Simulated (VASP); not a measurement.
Sn2H3Br:

```
Sn H Br
1.0
     5.59488    0.00000    0.00000
    -2.79744    4.84531    0.00000
     0.00000    0.00000    4.27329
Sn H Br
2 3 1
Direct
  0.33333 0.66667 0.00000
  0.66667 0.33333 0.00000
  0.50000 0.00000 0.50000
  0.00000 0.50000 0.50000
  0.50000 0.50000 0.50000
  0.00000 0.00000 0.00000
```

The cell was built by a generator and needn't be a form met in nature.

* Program: VASP 6.6.1
* Task: relaxation of cell and atoms
* Functional: PBE
* Potentials or basis: VASP PAW PBE potentials, release 64 (Sn_d, H, Br)
* Cutoff: 520 eV
* k mesh: 3 × 3 × 3
* Occupations: gaussian, width 0.15 eV
* Spin: no spin polarisation

At the start: pressure -3.8 GPa; volume 19.31 Å³/atom.

Q: Where does the relaxation end?

A: Over 9 steps the energy falls by 231.6 meV/atom and the volume is 16.08 Å³/atom (-16.7 %); space group P6/mmm (No. 191, to 0.05 Å).

Step by step:
```
step  energy change (eV)  largest force (eV/Å)  pressure (GPa)  volume (Å³)
   1              0.0000                0.0000           -3.84       115.84
   2             -0.4905                0.0000           -3.05       108.11
   3             -1.0877                0.0000            8.65        85.06
   4             -1.1206                0.0000           -0.75        97.13
   5             -1.2969                0.0000            2.90        91.08
   6             -1.2991                0.0000            3.43        89.93
   7             -1.3414                0.0000            1.88        93.63
   8             -1.3584                0.0000            2.10        92.36
   9             -1.3896                0.0000           -0.22        96.46
```

Final structure:
```
CELL_PARAMETERS angstrom
5.75862 0.00000 0.00000
-2.87931 4.98711 0.00000
0.00000 0.00000 3.35885
ATOMIC_POSITIONS crystal
Sn 0.33333 0.66667 0.00000
Sn 0.66667 0.33333 0.00000
H 0.50000 0.00000 0.50000
H 0.00000 0.50000 0.50000
H 0.50000 0.50000 0.50000
Br 0.00000 0.00000 0.00000
```

Caveat: the k mesh is coarse (spacing up to 0.49 Å⁻¹), so the values aren't converged; the volume moved by over 15 % at a fixed basis, so the end points are rough.

The PBE cell relaxation behind this (6 atoms in its input) needed 31 s of wall time on 2 MPI ranks of Intel Xeon Platinum 8559C (Emerald Rapids). The command was `mpirun -np 2 vasp_std > vasp.out`. The host was shared with other jobs, which can slow a run.
